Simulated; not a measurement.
AlAs (wurtzite), relaxed with r2SCAN. Space group P6_3mc (No. 186), hexagonal; conventional cell a = 4.007 Å, c = 6.584 Å, 22.89 Å³ an atom. Around Al lie 4 As at 2.46–2.47 Å; around As lie 4 Al at 2.46–2.47 Å.

The axes x, y and z are those of this cell:
```
Al As
1.0
     4.00698    0.00000    0.00000
    -2.00349    3.47015    0.00000
     0.00000    0.00000    6.58414
Al As
2 2
Direct
  0.33333 0.66667 0.00026
  0.66667 0.33333 0.50026
  0.33333 0.66667 0.37474
  0.66667 0.33333 0.87474
```

Unstrained: The PBE gap is indirect, 1.722 eV (Γ to k = (1/2, 0, 0.350)), below the direct gap of 1.777 eV at Γ. The r2SCAN gap is indirect, 2.132 eV (Γ to M), below the direct gap of 2.287 eV at Γ. With HSE06 the valence top lies at Γ and the conduction bottom at k = (1/2, 0, 0.350), 2.406 eV higher; the smallest vertical gap, at Γ, is 2.525 eV. Meshes: PBE 12×12×4, r2SCAN 12×12×4, HSE06 6×6×4. Strains are changes of length per length, and xy shears are angles. After each strain the atoms were relaxed again with r2SCAN within the symmetry that the strain leaves, so tilts or polar shifts that break it weren't tested; points keep the names that they have in the unstrained zone. Spin-unpolarised throughout. Whether this structure exists isn't addressed.

Question: Estimate what uniaxial -5.74 % along z, other directions held does to the gap.

Answer: r2SCAN: the gap goes from 2.132 to 1.547 eV (-0.585 eV); with r2SCAN the top three valence levels at Γ, grouped 2+1 from the top over 129 meV, become 1+2 over 381 meV. The r2SCAN energy rises by 41.0 meV an atom.

Question: Apply xy shear, engineering strain (angle) +4.81 %. How far does the gap move, against the unstrained cell?

Answer: r2SCAN: the gap goes from 2.132 to 1.674 eV (-0.458 eV); with r2SCAN the top three valence levels at Γ, grouped 2+1 from the top over 129 meV, become 1+1+1 over 303 meV. The r2SCAN energy rises by 7.4 meV an atom.

Spin-orbit coupling is left out.

Where an edge lies off the special points, it is a point of the mesh or the k point where a search put PBE's edge or least direct gap, reused for the other functionals, whose own edges may lie a little apart.

Coordinates of k points refer to the reciprocal vectors of the primitive cell of the runs.

The meshes of the hybrids are coarse, so their gaps aren't converged to the digits shown.

The splittings at Γ are without spin-orbit coupling, which regroups them where it is of like size or larger.

Wall times with 4 atoms in the input: PBE single point, 6.3 s on 2 threads; r2SCAN single point (3 runs), 8.2 to 32 s each on 2 to 4 threads; HSE06 single point, 2.4 min on 2 threads. The processor wasn't recorded. The times give a sense of scale, and aren't a controlled comparison. The program was a development build.
